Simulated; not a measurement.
**From formation energies to a reaction energy: In4SbAs3**

Method: DFT PBE, scalar-relativistic, plane waves, PAW. All cells share a 420 eV cutoff and Γ-centred k meshes spaced at most about 0.3 Å⁻¹ (about 0.25 or finer for metals, 2π included). No spin polarisation.

Energies over the elements count from the elements' standard structures at the same level, with no fitted energy shifts.

These are static total energies at zero pressure. The k mesh leaves some 4 meV/atom of noise in the energy of each metallic cell. Spin–orbit coupling, which can matter for Sb, is left out. The reference form of As is held partly by dispersion forces, which this level lacks.

A trial structure of In4SbAs3 (reached from: Sb and As ordered on zinc blende sites; relaxed: space group P-43m (No. 215), a = 6.302 Å) has a formation energy of -0.198 eV/atom. At its composition the lowest mixture among the elements and 9 reference phases computed alike (others may be missing) consists of these:

| phase | source | ΔE_f (eV/atom) |
| --- | --- | --- |
| InAs (F-43m) | Materials Project | -0.244 |
| InSb (F-43m) | COD | -0.128 |

Question: Write the balanced decomposition and find its energy per atom, per formula unit and per mole of formula units.

Answer: Balancing In, Sb and As gives In4SbAs3 → 3 InAs + InSb. The left side holds 8 atoms, and the products take 6/8 (InAs) and 2/8 (InSb) of them. The mixture therefore lies at 6/8 × (-0.244) + 2/8 × (-0.128) = -0.215 eV/atom. The reaction energy is -0.215 − (-0.198) = -0.017 eV/atom. Times 8 atoms that is -0.136 eV per In4SbAs3, and times 96.485 it is -13 kJ per mole of In4SbAs3. Decomposition is downhill, so the trial structure is unstable against this mixture. A margin this small is within the errors of the functional.
